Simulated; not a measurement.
An added O started as a split pair with an O atom in rocksalt SrO, 65 atoms, charge −1

All numbers come from an electronic-structure code (PAW, plane waves, no spin–orbit coupling) at the single k point (¼, ¼, ¼) without its symmetry partners. The atoms were relaxed with PBEsol in a fixed cell; other functionals are single points on those atoms unless said otherwise. The valence top and gap of the host come from its small cell on a dense mesh, with the band extrema sought between the mesh points, lined up by the mean potential, PBEsol gap 3.20 eV, HSE06 gap 4.79 eV. The charge correction uses an assumed dielectric constant of 14.5.

Cell: a = 10.245 Å, b = 10.245 Å, c = 10.245 Å, α = 90.00°, β = 90.00°, γ = 90.00°.

Nearest atoms after relaxation, from the placed atom (for vacancies from the middle of the vacant sites): O at 2.13 Å, Sr at 2.41 Å, Sr at 2.41 Å, Sr at 2.41 Å, Sr at 2.85 Å, Sr at 2.85 Å, Sr at 2.86 Å, O at 3.37 Å.

Chemical potentials μ are those of reference phases of the elements at zero temperature by the same functional (the usual solids, diamond for C, grey Sn, and the molecules H2, N2, O2, F2, Cl2, Br2 and S8).

```tsv
functional	E(defect) − E(host) − Σ nμ + q·E_VBM (eV)	monopole (eV)	alignment (eV)	formation energy at E_F = VBM (eV)	moment (μB)	wall time, shared host
PBEsol	2.95	0.14	0.02	3.11	1.0	20 s on NVIDIA GB300 (relaxation)
```

Problem. Estimate the formation energy and moment that HSE06 gives on these atoms.

Solution. 4.55 eV at E_F = VBM (4.39 eV before the monopole term 0.14 eV and the alignment 0.02 eV), moment 1.0 μB.

Problem. How does the monopole term follow by hand for this cubic cell?

Solution. q²·α·e²/(4πε₀)/(2εL) with the Madelung constant α = 2.837 and e²/4πε₀ = 14.40 eV·Å: 1 × 2.837 × 14.40 / (2 × 14.5 × 10.245) = 0.14 eV.

HSE06 one-electron levels near the gap (the ten most localised at most), from the host's valence top, not corrected for the charge's images:

```tsv
level (eV)	spin	filling	atoms sharing it	element of the atom with most weight
-0.14	up	1.00	8.1	O
-0.14	up	1.00	8.2	O
-0.11	up	1.00	8.5	O
-0.11	up	1.00	8.6	O
0.33	up	1.00	5.2	O
0.34	up	1.00	5.3	O
0.38	up	1.00	5.2	O
0.53	down	1.00	4.7	O
0.54	down	1.00	4.7	O
3.82	down	0.00	3.0	O
```

All elements are taken at their own reference at once; growth conditions shift these energies, within the limits that competing phases set.

One k point and a cell of this size can leave errors of several tenths of an eV in such numbers.
